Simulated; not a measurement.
Structure search: one CoBr4 candidate

All numbers below come from DFT PBE, scalar-relativistic, plane waves, PAW. Cutoff 420 eV, Gaussian smearing, Γ-centred meshes. Cell and atoms relax first on a coarse mesh, the cell is then made exact in the group found at 0.06 to 0.08 Å, and last on a converged mesh; the steps can't lower the symmetry of their start. Collinear spin, starting moments Co 3.0 μB.

The guess for CoBr4 was made by a generator: species swapped into a database cell of SnI4 (P-43m, No. 215), with Co on the Sn sites and Br on the I sites. The dimensions are guesses.

```cif
data_structure
_symmetry_space_group_name_H-M 'P-43m'
_symmetry_Int_Tables_number 215
_cell_length_a 5.4425
_cell_length_b 5.4425
_cell_length_c 5.4425
_cell_angle_alpha 90.000
_cell_angle_beta 90.000
_cell_angle_gamma 90.000
_cell_volume 161.21
loop_
_atom_site_label
_atom_site_type_symbol
_atom_site_symmetry_multiplicity
_atom_site_Wyckoff_symbol
_atom_site_fract_x
_atom_site_fract_y
_atom_site_fract_z
_atom_site_occupancy
Co1 Co 1 a 0.00000 0.00000 0.00000 1
Br1 Br 4 e 0.25000 0.25000 0.25000 1
```

Energies over the elements count from the elements' standard structures at the same level, with no fitted energy shifts. The references include crystalline Br.

Problem. Where does the relaxation end?

Solution. The symmetry stays P-43m (No. 215). The volume per atom grows by 40.5 %, from 32.2 to 45.3 Å³. The shortest distance goes from 2.36 Å (Co–Br) to 2.28 Å (Co–Br). Conventional cell: a = 6.096 Å. Around Co lie 4 Br at 2.28 Å; Br has 1 Co at 2.28 Å.

```
Co Br
1.0
     6.09622    0.00000    0.00000
     0.00000    6.09622    0.00000
     0.00000    0.00000    6.09622
Co Br
1 4
Direct
  0.00000 0.00000 0.00000
  0.21606 0.21606 0.21606
  0.78394 0.78394 0.21606
  0.21606 0.78394 0.78394
  0.78394 0.21606 0.78394
```

Problem. How does it come out in energy, and is it a metal?

Solution.

| Item | Value |
| --- | --- |
| Energy over the elements | −0.183 eV/atom |
| Gap on the 6×6×6 mesh of the 5-atom cell | 0.29 eV |
| Net moment per atom | 1.00 μB |
| Moment by site | Co 2.7; Br 0.3 (×4) μB |

The last run used collinear spin and Gaussian smearing of 0.01 eV. Weakly bound directions are ill-defined at this level, which has no dispersion term. Kohn–Sham gaps at this level usually fall short of measured ones. No Hubbard U is applied to the 3d shell of Co. The reference form of Br is held partly by dispersion forces, which this level lacks. The magnetic state reached may not be the lowest. Small gaps are read on the mesh alone, and bands can cross between its points. Symmetry constrained the relaxation, so the result can be a saddle point. Another cell of the same search, in Cmmm, lies 21 meV/atom lower, so this cell isn't the stable form at this level. Site moments count only spheres around the atoms; the net moment includes the space between them.

Cost: 4 of the runs behind this (PBE cell relaxation; inputs of 5 atoms) needed 12 s to 4.1 min of wall time each, on one thread of Arm Neoverse V2. Launch command: `dft run input.yaml --threads 1 --pin off --max-ram 2560MiB --backend cpu --events-out ev --progress --plain --runs-dir out`. The hosts were shared, so the times are rough. The program was a development build.
